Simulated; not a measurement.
Method: PBE, no spin polarisation; PAW, plane waves to 420 eV, 6×6×6 Γ-centred mesh, fermi-dirac occupations (width 0.0398 eV), atoms fixed.

Computed maps in the lattice plane spanned by b (left to right, 5.75 Å, 17 points from zero) and c (bottom to top, 5.75 Å, 17 points from zero), 117° apart, at height 0.214 along a. The fields are smooth PAW ones with compensation charges, not the true ones near nuclei.

Valence density. Digits on a logarithmic scale: 0 up to 0.03 e/Å³, each further digit a factor of 1.6, 9 from 1.3 e/Å³ up:
```
44320000002468755
32100000002455443
11000000001333322
10000000000122332
20000000000134554
31001111002467875
31123332114799986
32346542237999996
23578743358999985
34699643369999963
35787532368998642
45666432357775423
56665421234443234
67765321112223445
77764310000134666
77653200000257876
65532000001469876
```

Question: The cell is Rb$_{2}$H$_{4}$Pt. Which atoms lie within 0.2 Å of this plane, and where (fractions of b and c)?

Answer: H at (0.21, 0.43), H at (0.79, 0.00), Rb at (0.75, 0.50). The whole cell:
```
H Pt Rb
1.0
    -3.00590    3.00590    3.87859
     3.00590   -3.00590    3.87859
     3.00590    3.00590   -3.87859
H Pt Rb
4 1 2
Direct
  0.21400 0.21400 0.42800
  0.21400 0.78600 0.00000
  0.78600 0.78600 0.57200
  0.78600 0.21400 0.00000
  0.00000 0.00000 0.00000
  0.75000 0.25000 0.50000
  0.25000 0.75000 0.50000
```

Origin: a known structure type with other elements, at an estimated volume, so it need not be a known compound. Caveats: atoms or cell far from equilibrium.

Run time: the run behind this (7 atoms in its input) took 55 s of wall time on one thread (processor not recorded). The program was a development build.
